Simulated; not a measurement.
# Ba2CaOsO6: the cost of one run

All numbers are computed with the Python package of the program. The levels of theory stand in the script.

## Step 1: The system

Symmetry: Fm-3m, No. 225, cubic system. Conventional cell: a = 8.359 Å, b = 8.359 Å, c = 8.359 Å, α = 90.00°, β = 90.00°, γ = 90.00°. Ba (site symmetry -43m) is surrounded by 12 O at 2.96 Å. Ca (site symmetry m-3m) is surrounded by 6 O at 2.23 Å. Around Os (site symmetry m-3m) lie 6 O at 1.95 Å. O (site symmetry 4mm) has 1 Os at 1.95 Å and 1 Ca at 2.23 Å in its first shell of neighbours.

ba2caoso6.xyz, read by the script:

```xyz
10
Lattice="0.0 4.1795 4.1795 4.1795 0.0 4.1795 4.1795 4.1795 0.0" Properties=species:S:1:pos:R:3 pbc="T T T"
Ba    2.08975000    2.08975000    2.08975000
Ba    6.26925000    6.26925000    6.26925000
Ca    4.17950000    4.17950000    4.17950000
Os    0.00000000    0.00000000    0.00000000
O     1.94764700    4.17950000    4.17950000
O     4.17950000    1.94764700    4.17950000
O     6.41135300    4.17950000    4.17950000
O     4.17950000    6.41135300    4.17950000
O     4.17950000    4.17950000    1.94764700
O     4.17950000    4.17950000    6.41135300
```

## Step 2: The code

ba2caoso6_lattice.py reads:

```python
import dft as az
import numpy as np

config = {
    "k_density": 4.1,
    "filling": "fermi_dirac",
}

def edges_and_angles(cell):
    cell = np.asarray(cell)
    a, b, c = np.linalg.norm(cell, axis=1)
    cosines = cell[1] @ cell[2] / (b * c), cell[0] @ cell[2] / (a * c), cell[0] @ cell[1] / (a * b)
    return (a, b, c, *np.degrees(np.arccos(cosines)))

ba2caoso6 = az.Crystal.from_extxyz("ba2caoso6.xyz")

calculation = (
    ba2caoso6.calculation()
    .kpoints(density=config["k_density"])
    .occupations(config["filling"])
    .relax(cell=True)
)

levels = [("pbesol", "d3bj"), ("blyp", "d3bj"), ("pbesol", "none")]
print("level            a       b       c    alpha   beta  gamma  V/atom  steps")
for name, dispersion in levels:
    seen = []
    run = calculation.functional(name, dispersion=dispersion).session().plan()
    done = run.execute(on_event=lambda e: seen.append(e) if e["event"] == "relax_step" else None)
    cell = done.lattice.cell_ang
    label = name if dispersion == "none" else f"{name}+{dispersion}"
    print("{:13s} {:7.4f} {:7.4f} {:7.4f} {:6.2f} {:6.2f} {:6.2f}".format(label, *edges_and_angles(cell)), f"{abs(np.linalg.det(cell)) / len(done.lattice.sites):7.3f} {len(seen):5d}")
```

## Step 3: The run

Launch:

```sh
$ python ba2caoso6_lattice.py
```

What time and memory should one allow on 1 thread of Arm Neoverse V1, shared host?

About 2.8 min, with a peak of 0.58 GiB.
